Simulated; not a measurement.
input.yaml

```yaml
crystal:
  lattice:
    - [5.0383995173, 0.0, 0.0]
    - [-2.5191997586, 4.3633819764, 0.0]
    - [0.0, 0.0, 3.1304883293]
  atoms:
    - { symbol: Hf, position: [1.0, 0.0, 0.0] }
    - { symbol: Hf, position: [0.3333333333, 0.6666666667, 0.5] }
    - { symbol: Hf, position: [0.6666666667, 0.3333333333, 0.5] }
hamiltonian:
  xc: blyp
  pseudopotentials:
    kind: paw
    paw:
      Hf: "pseudopotentials/Hf.paw"
basis:
  ecutwfc: 420
  fft_grid_basis: typed
kpoints:
  mp_grid: { grid: [10, 10, 13], shift: [0, 0, 0] }
magnetization:
  spin_polarized: false
scf:
  occupations: { method: fermi_dirac, width: 0.1 }
```

and its output:

```
Engine: dft, aarch64-unknown-linux-gnu
Pseudopotentials: kind: paw
Pseudopotential: Hf, paw, valence charge 26, recommended cutoff 420 eV (normal) 
Functional definition: BLYP
  parameter beta = 0.0042
  parameter a = 0.04918
  parameter b = 0.132
  parameter c = 0.2533
  parameter d = 0.349
  exchange = b88_x(beta = beta)
  correlation = lyp_c(a = a, b = b, c = c, d = d)
Crystal: 3 atoms, lattice volume = 68.822 Å³
Basis set: ecut = 420 eV, 1349 PW (Γ), exchange–correlation on 72×72×48 points (8 copies of the dense FFT grid, shifted against one another)
Bands: 47, of which v1, the nominal top of the filled ones, is band 39 counted from 1 (38 counted from 0)
Symmetry: 24 space group operations
Space group: P6/mmm (ITA 191), of the structure as read, at distance tolerance 4.1e-5 Å
k-points: 98 of 1300
Non-local potential: Hf, projectors of the file, l = 0: 3, l = 1: 2, l = 2: 2, l = 3: 3
PAW form: soft (Blöchl's): semilocal exchange-correlation on the pseudo side does not see the compensation charge
PAW frozen core: Hf, regenerated for the run's functional, and the local potential with it (the file was generated under x = pbe(κ = 0.804, μ = 0.2195149727645171), c = pbe(β = 0.06672455060314922))
PAW one-centre angular grid: Hf, 590 points (default); XC on 64 Gauss nodes
Initial density: superposition of atomic densities (neutral atoms: chi_scale 0, normalization atom), corrected by the library's trained network
Initial wavefunctions: pseudopotential atomic-orbital guess
Functional: x = b88, c = lyp
SCF iter   1: F=—  HF=-47234.980868 eV  |F-HF|=—  |Δ(HF+E_count)|=         —  Δρ=1.33e-2  dr2=3.42e-1  ethr=1.77e-3  ⟨swp⟩=4.9  Hψ=13648  notcnv=0
SCF iter   2: F=—  HF=-47234.936383 eV  |F-HF|=—  |Δ(HF+E_count)|=   4.45e-2  Δρ=5.35e-3  dr2=3.73e-2  ethr=4.39e-4  ⟨swp⟩=1.5  Hψ=5474  notcnv=0
SCF iter   3: F=—  HF=-47234.931573 eV  |F-HF|=—  |Δ(HF+E_count)|=   4.81e-3  Δρ=2.30e-3  dr2=5.32e-3  ethr=4.79e-5  ⟨swp⟩=2.0  Hψ=7204  notcnv=0
SCF iter   4: F=—  HF=-47234.930490 eV  |F-HF|=—  |Δ(HF+E_count)|=   1.08e-3  Δρ=1.44e-3  dr2=2.20e-3  ethr=6.82e-6  ⟨swp⟩=2.0  Hψ=8446  notcnv=0
SCF iter   5: F=—  HF=-47234.930515 eV  |F-HF|=—  |Δ(HF+E_count)|=   2.47e-5  Δρ=3.76e-4  dr2=1.66e-4  ethr=2.82e-6  ⟨swp⟩=2.6  Hψ=7694  notcnv=0
SCF iter   6: F=—  HF=-47234.930483 eV  |F-HF|=—  |Δ(HF+E_count)|=   3.18e-5  Δρ=1.89e-4  dr2=2.12e-5  ethr=2.13e-7  ⟨swp⟩=2.0  Hψ=8456  notcnv=0
SCF iter   7: F=—  HF=-47234.930469 eV  |F-HF|=—  |Δ(HF+E_count)|=   1.37e-5  Δρ=9.32e-5  dr2=5.51e-6  ethr=2.72e-8  ⟨swp⟩=2.1  Hψ=8429  notcnv=0
SCF iter   8: F=—  HF=-47234.930470 eV  |F-HF|=—  |Δ(HF+E_count)|=   4.59e-7  Δρ=2.56e-5  dr2=7.43e-7  ethr=7.06e-9  ⟨swp⟩=2.0  Hψ=8463  notcnv=0
SCF iter   9: F=-47234.930470 eV  HF=-47234.930470 eV  |F-HF|=4.24e-8  |Δ(HF+E_count)|=   1.80e-8  Δρ=8.52e-6  dr2=7.86e-8  ethr=1.28e-10  ⟨swp⟩=1.9  Hψ=14507  notcnv=0
SCF 1 converged in 9 iterations: F = -47234.930470 eV  dr2 = 7.86e-8
SCF converged after 9 iterations
Free energy (F): -47234.930470 eV
Harris-Foulkes:  -47234.930470 eV  (|F-HF|=4.24e-8)
Internal energy: -47234.835881 eV  (E = F + TS)
E sigma→0 (E₀):  -47234.883175 eV
Entropy (-TS):   -0.094589 eV (-31.530 meV/atom)
Fermi energy:    19.649912 eV
--- Per-component energies (eV) ---
  E_band       = 93.333423
  E_kinetic    = 1273.069365
  E_local      = -15463.076976  (includes V_loc(G=0)·N_el)
  E_nonlocal   = -3738.183971
  E_hartree    = 7264.368080
  E_xc         = -892.020444
  E_vxc        = -784.086023  (∫ρ·V_xc dr)
  E_paw        = -20864.900130  (= ΣΔE_a)
  E_vpaw       = 4276.868153  (= ΣTr[D̂ρ^β])
  E_aug_tail   = -0.000004  (compensation charges beyond the density's cutoff)
  E_ewald      = -14814.336698
  E_core_change = 0.244897  (= ΣΔE_core)
  E_smearing   = -0.094589  (= −TS)
  E_closure    = -0.000000  (closes the sum)
  Σ components = -47234.930470   (vs F -47234.930470, Δ=0.00e0)
```

Run time: the run behind this (3 atoms in its input) took 8.8 s on 2 threads of Arm Neoverse V1. The host was shared, so the time is rough. The program was a development build.
